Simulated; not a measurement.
Structures of SrSi₃: which is lowest?

Plane-wave DFT with scalar-relativistic PAW potentials, cutoff 420 eV, Γ-centred meshes chosen by cell and gap, Gaussian smearing with energies taken to zero width. Every cell was relaxed (cell and atoms) in a run of its own, within the symmetry of its start. Functional: PBE.

Relaxed structures (starts from databases or built by putting these elements on another compound's sites):
A. P6_3/mmc, 8 atoms in the computed cell, a = 6.524 Å, c = 4.656 Å; sites (symmetry × multiplicity) Sr -6m2 × 2, Si mm2 × 6; start: built
B. R-3c, 8 atoms in the computed cell, a = 7.175 Å, c = 12.593 Å; sites (symmetry × multiplicity) Sr -3. × 6, Si .2 × 18; start: built

Question: Rank them by energy. Could pressure change the order?

Answer:
| structure | group | E − E(lowest) (meV/atom) | V (Å³/atom) | gap on mesh (eV) |
| --- | --- | --- | --- | --- |
| A | P6_3/mmc | 0.0 | 21.45 | 0.00 |
| B | R-3c | 330 | 23.40 | 0.00 |

A is lowest, 330 meV/atom under B. The lowest is also the densest of these, so pressure wouldn't bring one of the others in at first order. Other structures may lie lower than all of these, and vibrations aren't counted.

Time and hardware: of two timed runs behind this (PBE cell relaxation; inputs of 8 atoms), the shorter took 51 s of wall time and the longer 93 s, on one thread of Arm Neoverse V1. Launch command: `dft run input.yaml --threads 1 --pin off --max-ram 2560MiB --backend cpu --events-out ev --progress --plain --runs-dir out`. The hosts were shared, and the program was a development build.
